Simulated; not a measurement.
## AlGaAs2 (zincblende [001] superlattice): band gap by G0W0 on PBEsol

Aim: the quasiparticle gap of AlGaAs2 (zincblende [001] superlattice), starting from PBEsol.

Method: PBEsol, then G0W0 on it, plane waves, PAW.

## (1) Starting point

The cell holds 24 atoms: 6 Ga, 12 As and 6 Al. Cell: a = 4.000 Å, b = 4.000 Å, c = 33.944 Å, α = 90.0°, β = 90.0°, γ = 90.0°. It derives from GaAs. Regions: GaAs, 12 atoms (6 Ga and 6 As); AlAs, 12 atoms (6 Al and 6 As). The structure's axis is c.

The start is a generated structure, not a measured one. The default PAW set here is soft_2. Its files were made with PBE.

## (2) Relaxing the structure

The structure is relaxed first.

This step: DFT, PBEsol, plane waves, PAW.

input.yaml

```yaml
crystal:
  lattice:
    - [4.0002798379, 0.0, 0.0]
    - [0.0, 4.0002798379, 0.0]
    - [0.0, 0.0, 33.943513366]
  atoms:
    - { symbol: Ga, position: [0.0, 0.0, 0.0208594797] }
    - { symbol: As, position: [0.5, 0.0, 0.0624738536] }
    - { symbol: Ga, position: [0.5, 0.5, 0.1040882275] }
    - { symbol: As, position: [0.0, 0.5, 0.1457026014] }
    - { symbol: Ga, position: [0.0, 0.0, 0.1873169753] }
    - { symbol: As, position: [0.5, 0.0, 0.2289313492] }
    - { symbol: Ga, position: [0.5, 0.5, 0.2705457232] }
    - { symbol: As, position: [0.0, 0.5, 0.3121600971] }
    - { symbol: Ga, position: [0.0, 0.0, 0.353774471] }
    - { symbol: As, position: [0.5, 0.0, 0.3953888449] }
    - { symbol: Ga, position: [0.5, 0.5, 0.4370032188] }
    - { symbol: As, position: [0.0, 0.5, 0.4786175927] }
    - { symbol: Al, position: [0.0, 0.0, 0.5202319666] }
    - { symbol: As, position: [0.5, 0.0, 0.561950926] }
    - { symbol: Al, position: [0.5, 0.5, 0.6036698854] }
    - { symbol: As, position: [0.0, 0.5, 0.6453888449] }
    - { symbol: Al, position: [0.0, 0.0, 0.6871078043] }
    - { symbol: As, position: [0.5, 0.0, 0.7288267637] }
    - { symbol: Al, position: [0.5, 0.5, 0.7705457232] }
    - { symbol: As, position: [0.0, 0.5, 0.8122646826] }
    - { symbol: Al, position: [0.0, 0.0, 0.853983642] }
    - { symbol: As, position: [0.5, 0.0, 0.8957026014] }
    - { symbol: Al, position: [0.5, 0.5, 0.9374215609] }
    - { symbol: As, position: [0.0, 0.5, 0.9791405203] }
kpoints:
  mp_grid: { grid: [6, 6, 1] }
hamiltonian:
  xc: pbesol
scf:
  occupations: { method: fermi_dirac, width: 0.02 }
relax:
  f_tol: 0.015
  max_steps: 100
  cell: {}
```

Started as:

```
$ dft run input.yaml --threads 3 --pin off --max-ram 92160MiB --backend cuda --events-out ev --progress --plain --runs-dir out --devices 1 --max-vram 13GiB  # rebuilt from the run's record
```

Numbers of over 12 decimals in the logs are rounded to 6 here.

The log of the run:

```text
GPUs: using 1 of 1 available (devices: 1).
Engine: dft, x86_64-unknown-linux-gnu
Pseudopotentials: kind: paw
Pseudopotential: Ga, paw, valence charge 13, recommended cutoff 420 eV (normal), Ga.paw
Pseudopotential: As, paw, valence charge 15, recommended cutoff 420 eV (normal), As.paw
Pseudopotential: Al, paw, valence charge 3, recommended cutoff 420 eV (normal), Al.paw
Functional definition: PBEsol
  exchange = pbesol_x
  correlation = pbesol_c
device memory: the entry about to start is reckoned to put 6.9 GiB on a device that reports 44.9 GiB free (of which the cap on the GPU budget leaves the run 13.0 GiB)
GPU FFT provider: cuFFT
GPU libraries: cuBLAS 13.8.2, cuFFT 12.4.0, cuSOLVER 12.3.4
Crystal: 24 atoms, lattice volume = 543.172 Å³
Basis set: ecut = 420 eV, 10617 PW (Γ), exchange–correlation on 54×54×480 points (8 copies of the dense FFT grid, shifted against one another)
Bands: 166, of which v1, the nominal top of the filled ones, is band 138 counted from 1 (137 counted from 0)
Symmetry: 4 space group operations
Space group: Pmm2 (ITA 25), of the structure as read, at distance tolerance 8.2e-5 Å
k-points: 16 of 36
Non-local potential: Ga, projectors of the file, l = 0: 2, l = 1: 2, l = 2: 3, l = 3: 1
Non-local potential: As, projectors of the file, l = 0: 2, l = 1: 2, l = 2: 3, l = 3: 1
Non-local potential: Al, projectors of the file, l = 0: 2, l = 1: 2, l = 2: 1
PAW form: soft (Blöchl's): semilocal exchange-correlation on the pseudo side does not see the compensation charge
PAW frozen core: Ga, regenerated for the run's functional, and the local potential with it (the file was generated under x = pbe(κ = 0.804, μ = 0.219515), c = pbe(β = 0.066725))
PAW frozen core: As, regenerated for the run's functional, and the local potential with it (the file was generated under x = pbe(κ = 0.804, μ = 0.219515), c = pbe(β = 0.066725))
PAW frozen core: Al, regenerated for the run's functional, and the local potential with it (the file was generated under x = pbe(κ = 0.804, μ = 0.219515), c = pbe(β = 0.066725))
PAW one-centre angular grid: Ga, 590 points (default); XC on 64 Gauss nodes
PAW one-centre angular grid: As, 590 points (default); XC on 64 Gauss nodes
PAW one-centre angular grid: Al, 110 points (default); XC on 64 Gauss nodes
Initial density: superposition of atomic densities (neutral atoms: chi_scale 0, normalization atom), corrected by the library's trained network
Initial wavefunctions: pseudopotential atomic-orbital guess
GPU buffer pool allocated for 174960 grid points (all kernels)
GPU transforms: local potential and band sums: pruned to the plane-wave sphere, on 27×27×225
Functional: x = pbesol(κ = 0.804, μ = 0.123457), c = pbesol(β = 0.046)
SCF iter   1: F=—  HF=-83371.752361 eV  |F-HF|=—  |Δ(HF+E_count)|=         —  Δρ=2.93e-3  dr2=8.67e-2  ethr=1.77e-3  ⟨swp⟩=5.9  Hψ=9714  notcnv=0  defer=62
preconditioner: auto → Resta (q_TF=auto, 2.437 Å⁻¹)  ε∞=3.6  [insulator: Δε(μ)=0.909 eV  Ē_g=12.329 eV  σ=0.020 eV  W_gap=1.00  n_scr=154 (ndim 8)  ℏωp=19.9 eV  f_vac=0.038  D(μ)=0.00/eV (n_scr^D=0)  ε∞_Penn≈3.6]
SCF iter   2: F=—  HF=-83371.722939 eV  |F-HF|=—  |Δ(HF+E_count)|=   2.94e-2  Δρ=1.59e-3  dr2=2.41e-2  ethr=3.14e-5  ⟨swp⟩=2.9  Hψ=5136  notcnv=0  defer=353
SCF iter   3: F=—  HF=-83371.721559 eV  |F-HF|=—  |Δ(HF+E_count)|=   1.38e-3  Δρ=6.34e-4  dr2=1.51e-2  ethr=8.74e-6  ⟨swp⟩=2.4  Hψ=2848  notcnv=0  defer=353
SCF iter   4: F=—  HF=-83371.720610 eV  |F-HF|=—  |Δ(HF+E_count)|=   9.49e-4  Δρ=2.71e-4  dr2=1.70e-3  ethr=5.48e-6  ⟨swp⟩=2.3  Hψ=2778  notcnv=0  defer=353
SCF iter   5: F=—  HF=-83371.720181 eV  |F-HF|=—  |Δ(HF+E_count)|=   4.30e-4  Δρ=1.12e-4  dr2=1.08e-4  ethr=6.18e-7  ⟨swp⟩=1.6  Hψ=2816  notcnv=0  defer=353
SCF iter   6: F=—  HF=-83371.720221 eV  |F-HF|=—  |Δ(HF+E_count)|=   4.00e-5  Δρ=6.27e-5  dr2=2.61e-5  ethr=3.90e-8  ⟨swp⟩=2.0  Hψ=3695  notcnv=0  defer=353
SCF iter   7: F=—  HF=-83371.721338 eV  |F-HF|=—  |Δ(HF+E_count)|=   1.12e-3  Δρ=1.66e-5  dr2=1.03e-6  ethr=9.45e-9  ⟨swp⟩=2.0  Hψ=3679  notcnv=0  defer=353
SCF iter   8: F=—  HF=-83371.721339 eV  |F-HF|=—  |Δ(HF+E_count)|=   1.75e-6  Δρ=4.45e-6  dr2=8.77e-8  ethr=3.62e-11  ⟨swp⟩=3.0  Hψ=10375  notcnv=0
SCF iter   9: F=-83371.721340 eV  HF=-83371.721340 eV  |F-HF|=1.14e-8  |Δ(HF+E_count)|=   7.06e-8  Δρ=1.17e-6  dr2=1.99e-8  ethr=3.18e-11  ⟨swp⟩=4.0  Hψ=9026  notcnv=0
SCF 1 converged in 9 iterations: F = -83371.721340 eV  dr2 = 1.99e-8
  greatest PAW one-centre occupation: 0.999 electrons in one spin orbital (limit 2), on the As atom at site 5 (counted from 0), in its partial waves of l = 2
relax step   1: F+E_penalty+E_count = -83371.72133951 eV  Δ(F+E_penalty+E_count) = +0.000e0 eV  max|allowed force component| = 3.317e-2 eV/Å  Δτ_max = 0.0000 Å  P = +0.377 GPa  Ω = 543.172 Å³  (9 SCF iters, dr2 threshold 1.00e-7 eV, accepted)
[...]
relax step   2: F+E_penalty+E_count = -83371.72521260 eV  Δ(F+E_penalty+E_count) = -3.873e-3 eV  max|allowed force component| = 5.354e-3 eV/Å  Δτ_max = 0.0162 Å  P = +0.019 GPa  Ω = 545.860 Å³  energy of the carried Pulay correction = -4.867e-4 eV  (6 SCF iters, dr2 threshold 4.86e-7 eV, accepted)
[...]
relax step   3: F+E_penalty+E_count = -83371.72537925 eV  Δ(F+E_penalty+E_count) = -1.667e-4 eV  max|allowed force component| = 4.850e-4 eV/Å  Δτ_max = 0.0021 Å  P = +0.001 GPa  Ω = 546.003 Å³  energy of the carried Pulay correction = -5.126e-4 eV  (6 SCF iters, dr2 threshold 1.59e-8 eV, accepted)
[...]
relax step   4: F+E_penalty+E_count = -83371.72594974 eV  Δ(F+E_penalty+E_count) = -5.705e-4 eV  max|allowed force component| = 4.769e-4 eV/Å  Δτ_max = 0.0000 Å  P = +0.001 GPa  Ω = 546.003 Å³  stress off target by 3.38e-3 GPa  SCF on the basis re-selected at this cell (its energy is not comparable with the rows above)  (6 SCF iters)
basis re-selected at this cell: Δ(F+E_penalty+E_count) = -5.705e-4 eV, ΔP = +0.001 GPa vs the last step (what re-selecting the basis moved, of the pressure what is left beyond the Pulay correction that the steps carried, after the strain that the cell walked since its last selection, with what the two solves' SCF thresholds leave and, on support functions, any second-order correction that the steps lacked; it is no m [...]
SCF converged after 6 iterations
Free energy (F): -83371.725950 eV
Harris-Foulkes:  -83371.725950 eV  (|F-HF|=2.91e-11)
Internal energy: -83371.725950 eV  (E = F + TS)
E sigma→0 (E₀):  -83371.725950 eV
Fermi energy:    7.670203 eV
--- Per-component energies (eV) ---
  E_band       = -3562.845569
  E_kinetic    = 2075.399241
  E_local      = -66439.261201  (includes V_loc(G=0)·N_el)
  E_nonlocal   = -5399.280877
  E_hartree    = 33699.390287
  E_xc         = -1590.749653
  E_vxc        = -1473.847297  (∫ρ·V_xc dr)
  E_paw        = -35946.471243  (= ΣΔE_a)
  E_vpaw       = 275.365178  (= ΣTr[D̂ρ^β])
  E_aug_tail   = -0.000750  (compensation charges beyond the density's cutoff)
  E_ewald      = -9787.641599
  E_core_change = 16.889845  (= ΣΔE_core)
  E_smearing   = -0.000000  (= −TS)
  E_closure    = 0.000000  (closes the sum)
  Σ components = -83371.725950   (vs F -83371.725950, Δ=0.00e0)
--- Forces (eV/Å), atoms counted from 1 ---
  atom   1  Ga     0.00000000     0.00000000    -0.00047687
  atom   2  As     0.00000000    -0.00000000    -0.00009303
  atom   3  Ga     0.00000000    -0.00000000     0.00003293
  atom   4  As     0.00000000     0.00000000    -0.00003271
  atom   5  Ga    -0.00000000     0.00000000     0.00001995
  atom   6  As    -0.00000000     0.00000000    -0.00001052
  atom   7  Ga    -0.00000000    -0.00000000    -0.00001386
  atom   8  As     0.00000000     0.00000000     0.00004508
  atom   9  Ga     0.00000000    -0.00000000     0.00001818
  atom  10  As    -0.00000000     0.00000000     0.00009961
  atom  11  Ga    -0.00000000    -0.00000000     0.00045382
  atom  12  As    -0.00000000     0.00000000     0.00031747
  atom  13  Al    -0.00000000    -0.00000000    -0.00009799
  atom  14  As    -0.00000000     0.00000000     0.00013986
  atom  15  Al     0.00000000    -0.00000000     0.00009077
  atom  16  As    -0.00000000     0.00000000     0.00001875
  atom  17  Al    -0.00000000     0.00000000     0.00001641
  atom  18  As     0.00000000    -0.00000000    -0.00000133
  atom  19  Al     0.00000000    -0.00000000    -0.00000842
  atom  20  As    -0.00000000     0.00000000    -0.00003081
  atom  21  Al     0.00000000     0.00000000    -0.00011628
  atom  22  As     0.00000000    -0.00000000    -0.00017212
  atom  23  Al    -0.00000000     0.00000000     0.00010224
  atom  24  As    -0.00000000     0.00000000    -0.00030130
  max |Σ_I F_I| component: 1.68e-7 eV/Å
--- Stress (GPa, compression-positive) ---
        0.000646       0.000000      -0.000000
        0.000000       0.000262       0.000000
       -0.000000       0.000000       0.003379
  P = ⅓ Tr σ = 0.0014 GPa (0.014 kbar)
--- Band table (eV; the first three rows and the last of 16) ---
  k-point 0: bands = [... 134 lower, 6.8337, 7.1336, 7.1927, 7.1927, 8.1330, 8.2847, 8.4709, 8.6680, ... 24 higher]
  k-point 1: bands = [... 134 lower, 6.8008, 6.8132, 6.8555, 7.0979, 8.7623, 8.9348, 9.0139, 9.0265, ... 24 higher]
  k-point 2: bands = [... 134 lower, 6.3384, 6.4876, 6.5906, 6.7369, 8.6518, 8.6833, 9.1560, 9.2825, ... 24 higher]
  k-point 15: bands = [... 134 lower, 4.6834, 4.6851, 4.6866, 4.6866, 8.3523, 8.3755, 8.9150, 8.9524, ... 24 higher]
--- Relaxed structure (3 steps of the walk, 3 accepted, 1 SCFs on fresh bases) ---
  F+E_penalty+E_count = -83371.72594974 eV   max|allowed force component| = 4.769e-4 eV/Å   (the final SCF, on the basis selected at the relaxed cell)
  cell:  # Å, volume = 546.0034 Å³
    - [4.011619, 0.0, 0.0]
    - [0.0, 4.011634, 0.0]
    - [0.0, 0.0, 33.927703]
  atoms:
    - { symbol: Ga, position: [0.0, 0.0, 0.021175] }
    - { symbol: As, position: [0.500000, 0.0, 0.062718] }
    - { symbol: Ga, position: [0.500000, 0.5, 0.104246] }
    - { symbol: As, position: [0.0, 0.5, 0.145787] }
    - { symbol: Ga, position: [0.0, 0.0, 0.187334] }
    - { symbol: As, position: [0.500000, 0.0, 0.228879] }
    - { symbol: Ga, position: [0.500000, 0.5, 0.270424] }
    - { symbol: As, position: [0.0, 0.5, 0.311970] }
    - { symbol: Ga, position: [0.0, 0.0, 0.353511] }
    - { symbol: As, position: [0.500000, 0.0, 0.395040] }
    - { symbol: Ga, position: [0.500000, 0.5, 0.436583] }
    - { symbol: As, position: [0.0, 0.5, 0.478274] }
    - { symbol: Al, position: [0.0, 0.0, 0.519927] }
    - { symbol: As, position: [0.500000, 0.0, 0.561709] }
    - { symbol: Al, position: [0.500000, 0.5, 0.603502] }
    - { symbol: As, position: [0.0, 0.5, 0.645298] }
    - { symbol: Al, position: [0.0, 0.0, 0.687088] }
    - { symbol: As, position: [0.500000, 0.0, 0.728879] }
    - { symbol: Al, position: [0.500000, 0.5, 0.770671] }
    - { symbol: As, position: [0.0, 0.5, 0.812460] }
    - { symbol: Al, position: [0.0, 0.0, 0.854257] }
    - { symbol: As, position: [0.500000, 0.0, 0.896050] }
    - { symbol: Al, position: [0.500000, 0.5, 0.937831] }
    - { symbol: As, position: [0.0, 0.5, 0.979484] }
```

Wall time 22 s (1 × NVIDIA H100 80GB HBM3 (shared by 6 runs) with 3 threads of AMD EPYC 7R13 (Zen 3), shared host); peak memory 1.1 GiB.

The steps of the relaxation:

```tsv
step	energy less that of the first step (eV)	largest force component (eV/Å)	pressure (GPa)	volume (Å³)
1	0.0000	0.0332	0.38	543.17
2	-0.0039	0.0054	0.02	545.86
3	-0.0040	0.0005	0.00	546.00
4*	-0.0046	0.0005	0.00	546.00
```

Relaxation steps marked * repeat the geometry before them on a plane-wave basis chosen anew for their cell, so energy and pressure can jump there.

The run keeps the 4 symmetry operations that it works with, so distortions that break them were not tested.

```tsv
cell as run	before	after	change
a (Å)	4.000	4.012	+0.3 %
b (Å)	4.000	4.012	+0.3 %
c (Å)	33.944	33.928	-0.0 %
volume (Å³/atom)	22.63	22.75	+0.5 %
```

The atoms that moved most (Å, as changes of fractional coordinates times the final cell):

```tsv
atom	dx	dy	dz	length
Ga11	0.000	0.000	-0.014	0.014
Al23	0.000	0.000	0.014	0.014
As10	0.000	0.000	-0.012	0.012
As22	0.000	0.000	0.012	0.012
As24	0.000	0.000	0.012	0.012
As12	0.000	0.000	-0.012	0.012
Ga1	0.000	0.000	0.011	0.011
Al13	0.000	0.000	-0.010	0.010
```

The program's warnings for this run: band table not solved further.

(Continued in part 2 of 3.)

[Paths, hosts, dates, memory and timing lines, banners, echoed tables and standing remarks are left out of the program output.]

[Logs are printed without paths, hosts, clocks, repeated set-up lines and the standing remarks that a program may print on its own settings, such as how far it seeks lower states.]

[Runs of the session that timed out or met a known fault of the program may be left out.]

[Cells called generated may have been cut or substituted from an entry of the Crystallography Open Database or the Materials Project.]

[Hosts, paths, dates, database ids (printed as entryN), source tags and the programs' standing remarks are cut or masked in the printed files.]

[Where an RPA ε∞ is given, it is that of the G0W0 mesh and is not shown converged in it. Names of k-points follow the symmetry that the program found, which can be lower than the space group named. Band edges on a path are those of the sampled points; other points can move an edge, and change direct to indirect where valleys lie close.]

[Hybrid gaps are those of their k-mesh and are not shown converged in it.]
